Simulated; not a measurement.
All numbers below come from DFT PBE, scalar-relativistic, plane waves, PAW. All cells share a 420 eV cutoff and Γ-centred k meshes spaced about 0.3 Å⁻¹ or finer (0.25 for metals, 2π included). No spin polarisation in the final relaxations.

Temperature and zero-point effects are left out. All come from trial cells, and lower structures may exist.

Question: Which of these relaxed structures of CsNa4Mg3 is the lowest in energy?
A.

Space group P6/mmm (No. 191). a = 5.437 Å, b = 5.437 Å, c = 13.258 Å, α = 90.00°, β = 90.00°, γ = 120.00°
```json
{"atom": "Cs", "site": "1a", "symmetry": "6/mmm", "x": "0.0000", "y": "0.0000", "z": "0.0000"}
{"atom": "Na", "site": "4h", "symmetry": "3m.", "x": "0.3333", "y": "0.6667", "z": "0.2595"}
{"atom": "Mg", "site": "2d", "symmetry": "-6m2", "x": "0.3333", "y": "0.6667", "z": "0.5000"}
{"atom": "Mg", "site": "1b", "symmetry": "6/mmm", "x": "0.0000", "y": "0.0000", "z": "0.5000"}
```

B.

Space group P-3m1 (No. 164). a = 5.691 Å, b = 5.691 Å, c = 13.530 Å, α = 90.00°, β = 90.00°, γ = 120.00°
```tsv
atom	site	symmetry	x	y	z
Cs	1a	-3m.	0.0000	0.0000	0.0000
Na	2d	3m.	0.3333	0.6667	0.6840
Na	2d	3m.	0.3333	0.6667	0.4091
Mg	1b	-3m.	0.0000	0.0000	0.5000
Mg	2c	3m.	0.0000	0.0000	0.2848
```

C.

Space group Pmmm (No. 47). a = 3.473 Å, b = 5.568 Å, c = 15.053 Å, α = 90.00°, β = 90.00°, γ = 90.00°
```csv
atom,site,symmetry,x,y,z
Cs,1h,mmm,0.5000,0.5000,0.5000
Na,2s,mm2,0.5000,0.0000,0.1062
Na,2t,mm2,0.5000,0.5000,0.2265
Mg,1e,mmm,0.0000,0.5000,0.0000
Mg,2q,mm2,0.0000,0.0000,0.3125
```

D.

Space group Im-3m (No. 229). a = 8.336 Å, b = 8.336 Å, c = 8.336 Å, α = 90.00°, β = 90.00°, γ = 90.00°
| atom | site | symmetry | x | y | z |
| --- | --- | --- | --- | --- | --- |
| Cs | 2a | m-3m | 0.0000 | 0.0000 | 0.0000 |
| Na | 8c | .-3m | 0.2500 | 0.2500 | 0.2500 |
| Mg | 6b | 4/mm.m | 0.5000 | 0.0000 | 0.0000 |

Answer: C. It has space group Pmmm (No. 47); the next, A, with space group P6/mmm (No. 191), lies 33 meV/atom higher. Counting all near atoms (those within 1.25 times the shortest distance at each site; a plus sign parts nearer from farther groups; a slash parts the counts of unlike sites), the lowest has Cs 2+10, Na 11, Mg 8+4/14 and the next has Cs 12+6, Na 4, Mg 6/8. Even the lowest lies +0.16 eV/atom against the elements.

The k mesh leaves some 4 meV/atom of noise in the energy of each metallic cell. With atoms moved at random, P6/mmm (by 91 meV/atom) fell into a lower structure. Without a clear test, and held by symmetry: Pmmm, P-3m1 and Im-3m. Some candidate types were left out of the draw beforehand, so a known form may be missing.

Cost: 8 of the runs behind this (PBE cell relaxation; inputs of 8 atoms) took 7 s to 2.1 min of wall time each (median 56 s), on one thread of Intel Xeon 6975P-C (Granite Rapids). Launch command: `dft run input.yaml --threads 1 --pin off --max-ram 2560MiB --backend cpu --events-out ev --progress --plain --runs-dir out`. The hosts were shared with other jobs. The program was a development build.
